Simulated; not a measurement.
**zincblende-structured YTe**

Level of theory: DFT, r²SCAN, scalar-relativistic, no spin polarisation; plane waves to 500 eV with PAW datasets, Γ-centred 8×8×8 mesh, 0.05 eV Gaussian smearing; PAW files: the program's generated set soft_2.

```xyz
2
Lattice="0.0000 3.4251 3.4251 3.4251 0.0000 3.4251 3.4251 3.4251 0.0000" Properties=species:S:1:pos:R:3 pbc="T T T"
Y     0.0000    0.0000    0.0000
Te    1.7126    1.7126    1.7126
```

This is a trial structure; measured cells of the compound in the Crystallography Open Database are in space group Fm-3m (rock salt).

The cell has space group F-43m (read at 0.01 Å). In it the stress is 0.00, 0.00, 0.00, 0.00, 0.00, 0.00 GPa and the largest force component 0.000 eV/Å. Each change below starts from this cell, without further relaxation. Stress is in GPa, positive in compression, in the order xx, yy, zz, yz, xz, xy; energies are counted from the cell above and are free energies with the smearing's entropy, which match forces and stress in a metal.

**Question.** What happens when atom 2 (Te) is moved by 0.02 Å along y?

**Answer.** The energy changes by 1.2 meV per cell, and the force on it along the shift is -0.116 eV/Å (−F/u = 5.82 eV/Å²). Stress: 0.01, 0.00, 0.01, 0.00, -0.39, 0.00.
| atom | Fx (eV/Å) | Fy | Fz |
| --- | --- | --- | --- |
| Y1 | 0.000 | 0.116 | 0.000 |
| Te2 | 0.000 | -0.116 | 0.000 |
In a harmonic crystal the energy would rise by −½F·u = ½ × 5.82 × 0.02² eV = 1.2 meV, which matches.

**Question.** What stress follows from an engineering strain of 3 % in zz, atoms carried along?

**Answer.** -1.03, -1.03, -1.60, 0.00, 0.00, 0.00 GPa; the energy changes by 12.2 meV per cell.
The change of the stress over the strain gives a clamped-atom stiffness of about 53 GPa for this component, a secant value that lies under the elastic constant in tension and over it in compression, by several per cent for each per cent of strain.
In a harmonic crystal the energy would rise by V(½Cε² − σ₀ε), with σ₀ the stress of the unstrained cell, = 12.1 meV, which matches.

**Question.** All atoms and the cell are disturbed at random:
```xyz
2
Lattice="0.0193 3.3868 3.4509 3.4241 0.0220 3.4481 3.4570 3.4169 -0.0108" Properties=species:S:1:pos:R:3 pbc="T T T"
Y     0.0234   -0.0067    0.0100
Te    1.7017    1.7131    1.7121
```
Give the energy change, the stress and the forces.

**Answer.** 8.7 meV per cell; stress -0.03, 0.21, -0.12, 0.99, -0.13, -0.14 GPa.
| atom | Fx (eV/Å) | Fy | Fz |
| --- | --- | --- | --- |
| Y1 | -0.298 | 0.039 | 0.038 |
| Te2 | 0.298 | -0.039 | -0.038 |

Scalar-relativistic only: spin–orbit splittings of the heavy atoms' levels are missing. The cell is a metal with an odd number of electrons, and spin polarisation wasn't tried.

Time and hardware: 4 timed runs behind this (r2SCAN single point; inputs of 2 atoms) took 10 to 48 s of wall time each, on 2 threads of Arm Neoverse V1. Launch command: `dft run input.yaml --threads 2 --pin off --max-ram 2662MiB --backend cpu --events-out ev --progress --plain --runs-dir out`. The hosts were shared, so the times are rough. The program was a development build.
